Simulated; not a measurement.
## Trial structures of ZnCd3Se2S2: starts and ends

All numbers below come from DFT PBE, scalar-relativistic, plane waves, PAW. All cells share a 420 eV cutoff and Γ-centred k meshes spaced about 0.3 Å⁻¹ or finer (0.25 for metals, 2π included). No spin polarisation in the final relaxations.

Each guess was relaxed in cell and atoms at zero pressure, within the symmetry of its start. All energies are static (0 K, no zero-point motion). Coordination counts S or Se atoms around Cd and Zn (for each partner element, those within 1.25 times its shortest distance or 1.15 times the sum of covalent radii, where it is the nearest in units of that sum or under 1.3).

```csv
guess,made from,start group,V start (Å³/atom),end group,V end (Å³/atom),coordination at the end,gap on mesh (eV),E over the lowest end (meV/atom)
1,a cell proposed by chemical analogy,Fmm2,22.7,Fmm2,26.2,"Zn 4, Cd 4",0.81,7
2,a cell proposed by chemical analogy,P-4m2,22.7,?,?,?,?,?
3,a cell proposed by chemical analogy,P3m1,22.7,P3m1,26.3,"Zn 4, Cd 4",0.58,30
4,a cell proposed by chemical analogy,Pmn2_1,22.7,Pmn2_1,26.2,"Zn 4, Cd 4",0.93,0
5,a cell proposed by chemical analogy,Cmm2,22.7,Cmm2,26.2,"Zn 4, Cd 4",0.82,10
```

Guess 2 as it starts:

```cif
data_structure
_symmetry_space_group_name_H-M 'P-4m2'
_symmetry_Int_Tables_number 115
_cell_length_a 4.0000
_cell_length_b 4.0000
_cell_length_c 11.3500
_cell_angle_alpha 90.000
_cell_angle_beta 90.000
_cell_angle_gamma 90.000
_cell_volume 181.60
loop_
_atom_site_label
_atom_site_type_symbol
_atom_site_symmetry_multiplicity
_atom_site_Wyckoff_symbol
_atom_site_fract_x
_atom_site_fract_y
_atom_site_fract_z
_atom_site_occupancy
Zn1 Zn 1 a 0.00000 0.00000 0.00000 1
Cd1 Cd 2 f 0.50000 0.50000 0.75000 1
Cd2 Cd 1 d 0.00000 0.00000 0.50000 1
Se1 Se 2 g 0.50000 0.00000 0.62500 1
S1 S 2 g 0.00000 0.50000 0.87500 1
```

**Question.** Fill in the missing row: what does this guess relax into, and where does it rank?

**Answer.** It ends in space group P-4m2 (No. 115), with a = 4.181 Å, c = 11.971 Å, 26.2 Å³/atom and a gap of 0.78 eV; its coordination is Zn 4, Cd 4. It lies 11 meV/atom over the lowest end, within the noise of guess 5 and below guess 3. Counting S or Se atoms around Cd and Zn, this end and the lowest (guess 4) both have Zn 4, Cd 4.

```
CELL_PARAMETERS angstrom
4.18129 0.00000 0.00000
0.00000 4.18129 0.00000
0.00000 0.00000 11.97117
ATOMIC_POSITIONS crystal
Zn 0.00000 0.00000 0.00000
Cd 0.50000 0.50000 0.77412
Cd 0.50000 0.50000 0.22588
Cd 0.00000 0.00000 0.50000
Se 0.50000 0.00000 0.63707
Se 0.00000 0.50000 0.36293
S 0.00000 0.50000 0.89893
S 0.50000 0.00000 0.10107
```

Formation energies are uncorrected and refer to the elements' standard structures at the same level.

**Question.** Is the lowest end bound against the elements?

**Answer.** Yes: its formation energy is −0.670 eV/atom. A negative formation energy is needed for stability but isn't enough: competing phases decide.

Kohn–Sham gaps at this level usually fall short of measured ones. The reference forms of S and Se are held partly by dispersion forces, which this level lacks. With atoms moved at random, Pmn2_1, Fmm2 and Cmm2 came back. Without a clear test, and held by symmetry: P-4m2 and P3m1. A lower structure may well exist outside this small set. Some candidate types were left out of the draw beforehand, so a known form may be missing.

Cost: 10 of the runs behind this (PBE cell relaxation; inputs of 8 to 16 atoms) needed 12 s to 6.1 min of wall time each (median 65 s), on one thread of Intel Xeon 6975P-C (Granite Rapids). Launch command: `dft run input.yaml --threads 1 --pin off --max-ram 2560MiB --backend cpu --events-out ev --progress --plain --runs-dir out`. The hosts were shared with other jobs. The program was a development build.
